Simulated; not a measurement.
Computed with DFT PBE, scalar-relativistic, plane waves, PAW. Settings: cutoff 420 eV, Γ-centred meshes spaced at most about 0.3 Å⁻¹, and about 0.25 Å⁻¹ or finer for metals (2π included), Gaussian smearing. No spin polarisation.

Temperature and zero-point effects are left out.

Question: Which of these relaxed structures of Li2Zr2O3 is the lowest in energy?
A.

```xyz
7
Lattice="3.2892 0.0000 0.0000 -1.6446 2.8485 0.0000 0.0000 0.0000 13.0413" Properties=species:S:1:pos:R:3 pbc="T T T"
Li    1.6446    0.9495    0.6224
Li    0.0000    1.8990   12.4189
Zr    0.0000    1.8990    7.9195
Zr    1.6446    0.9495    5.1218
O     0.0000    0.0000    0.0000
O     0.0000    1.8990    4.2640
O     1.6446    0.9495    8.7773
```

B.

```xyz
7
Lattice="4.4605 0.0000 0.0000 0.0000 4.4605 0.0000 0.0000 0.0000 4.2169" Properties=species:S:1:pos:R:3 pbc="T T T"
Li    2.2302    0.0000    2.1084
Li    0.0000    2.2302    2.1084
Zr    0.0000    0.0000    0.0000
Zr    2.2302    2.2302    0.0000
O     2.2302    0.0000    0.0000
O     0.0000    0.0000    2.1084
O     0.0000    2.2302    0.0000
```

Answer: B. The other, A, lies 144 meV/atom higher. Forms: B P4/mmm; A P-3m1. Counting O atoms around Li and Zr (those within 1.25 times the shortest such distance or 1.15 times the sum of covalent radii, 1.27 where that leaves under three; a slash parts the counts of unlike sites): B has Li 4, Zr 4/6; A has Li 3, Zr 3. Both come from invented guesses.

Weakly bound directions are ill-defined at this level, which has no dispersion term (P-3m1), and this can change margins and order among such cells. Cells relaxed within their symmetry can be saddle points. Some candidate types were left out of the draw beforehand, so a known form may be missing.
